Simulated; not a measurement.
Crystal: TiAs.

```
Ti As
1.0
     0.00000    2.88157    2.88157
     2.88157    0.00000    2.88157
     2.88157    2.88157    0.00000
Ti As
1 1
Direct
  0.00000 0.00000 0.00000
  0.75000 0.75000 0.75000
```

The cell was built by a generator and needn't be a form met in nature.

| Quantity | Value |
| --- | --- |
| Program | unnamed code |
| Task | relaxation of cell and atoms |
| Functional | r2SCAN |
| Dispersion | D3(BJ) |
| Potentials or basis | built-in PAW |
| Cutoff | 500 eV (not typed: the program's choice for these potentials) |
| k mesh | 8 × 8 × 8 |
| Occupations | fermi-dirac, width 0.05 eV |
| Spin | no spin polarisation |

At the start: volume 23.93 Å³/atom.

Where does the relaxation end?

It ends after 4 steps and the volume is 23.23 Å³/atom (-2.9 %); space group F-43m (No. 216, to 0.05 Å).

The path:
| step | energy change (eV) | largest force (eV/Å) | volume (Å³) |
| --- | --- | --- | --- |
| 1 | 0.0000 | 0.0000 | 47.85 |
| 2 | -0.0107 | 0.0000 | 46.29 |
| 3 | -0.0108 | 0.0000 | 46.46 |
| 4 | -0.0104 | 0.0000 | 46.46 |

Final structure:
```
Ti As
1.0
     0.00000    2.85336    2.85336
     2.85336    0.00000    2.85336
     2.85336    2.85336    0.00000
Ti As
1 1
Direct
  0.00000 0.00000 0.00000
  0.75000 0.75000 0.75000
```

Caveat: the plane-wave basis is chosen anew once the cell has moved, so the energies of steps on either side of that aren't comparable; pairwise dispersion overbinds metals, which lowers pressure and volume; the PAW data sets come from PBE, with cores solved anew for the run's functional, which leaves a small shift of forces and pressure; the dispersion damping was fitted for another functional or another form of the correction.

The r2SCAN+D3(BJ) cell relaxation behind this (2 atoms in its input) took 17 s of wall time on 2 threads of Arm Neoverse V1, with a peak memory of 0.47 GiB. Command: `dft run input.yaml --threads 2 --pin off --max-ram 5632MiB --backend cpu --events-out ev --progress --plain --runs-dir out`. The host was shared, so the time is rough. The program was a development build.
